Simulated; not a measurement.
Bulk crystal (YHg) after relaxation:

```
Y Hg
1.0
     3.72741    0.00000    0.00000
     0.00000    3.72741    0.00000
     0.00000    0.00000    3.72741
Y Hg
1 1
Direct
  0.00000 0.00000 0.00000
  0.50000 0.50000 0.50000
```

Miller indices refer to the conventional cell of Pm-3m (No. 221), a = 3.727 Å, b = 3.727 Å, c = 3.727 Å, α = 90.00°, β = 90.00°, γ = 90.00°.

The (110) slab of 4 planes, 7.9 Å thick with 15 Å of vacuum as cut; outer planes YHg (top) and YHg (bottom).

Method: DFT PBE, scalar-relativistic, plane waves, PAW. Plane waves to 420 eV, a k mesh through Γ of 9×7×1 on the computed 8-atom cell and Gaussian smearing (0.10 eV); no spin polarisation. A dipole correction removes the field between periodic images along c.

With the atoms at the bulk's places:

| Quantity | Value |
| --- | --- |
| Surface energy (mean of both faces) | 0.91 J/m² |
| Work function | 3.60 eV |

(1) What changes when all atoms relax?

Slabs this thin can still miss converged surface energies by a few hundredths of a J/m² and work functions by about a tenth of an eV.

Spin-orbit coupling is left out, which matters for the bands of heavy elements. The CsCl structure is a prototype's; whether YHg takes it wasn't checked.

## Answers

(1) The energy falls by 0.002 J/m² a face, and the largest move is 0.05 Å.

```
Surface energy (mean of both faces) : 0.91 J/m²
Work function                       : 3.60 eV
```

| plane (bottom to top) | atoms | spacing to next, bulk (Å) | relaxed (Å) | change (%) | rumpling (Å) |
| --- | --- | --- | --- | --- | --- |
| 1 | YHg | 2.636 | 2.597 | -1.5 | 0.011 |
| 2 | YHg | 2.636 | 2.618 | -0.7 | 0.029 |
| 3 | YHg | 2.636 | 2.597 | -1.5 | 0.029 |
| 4 | YHg |  |  |  | 0.011 |

Worked out: the slab's 8 atoms lie 2.234 eV above the same atoms in the bulk. Shared over two faces of 19.65 Å² this is 56.9 meV/Å², and 1 eV/Å² is 16.02 J/m², which gives 0.91 J/m². The cut crosses 4 bonds a cell (neighbours within 10 % of the shortest distances), so each costs 0.56 eV on this count.

Relaxation barely alters this surface: the energy gain is only 0.002 J/m² a face, and the work function stays at 3.60 eV. The likely reason is the cut itself. In the CsCl structure, (110) is the close-packed plane and holds Y and Hg in equal number, so charge transfer from electropositive Y to Hg leaves no net charge on any layer, and each surface atom keeps most of its unlike neighbours.

The outer spacings contract by 1.5 %, as expected when metallic electron density smooths out at a surface and strengthens the remaining back bonds. The middle spacing also shrinks, instead of expanding as in the damped oscillation common at metal surfaces, and the inner planes rumple more than the outer ones. This suggests that the two faces influence each other and that no layer is truly bulk-like.

The 0.56 eV per bond is best read as an average cleavage cost, since metallic bonding isn't pairwise and the count omits the like-atom contacts that are also cut. With a single orientation computed, nothing follows about which facet a crystal would prefer.

Wall-clock times, where recorded: PBE cell relaxation (2 atoms), 12 s; PBE single point (2 runs, 2 to 8 atoms), 5.4 to 48 s each; PBE relaxation (8 atoms), 2.1 min. They ran on 2 threads of Arm Neoverse V1. Launch command: `dft run input.yaml --threads 2 --pin off --max-ram 5632MiB --backend cpu --events-out ev --progress --plain --runs-dir out`. This isn't a like-for-like benchmark. The hosts were shared, so the times are rough. The program was a development build.
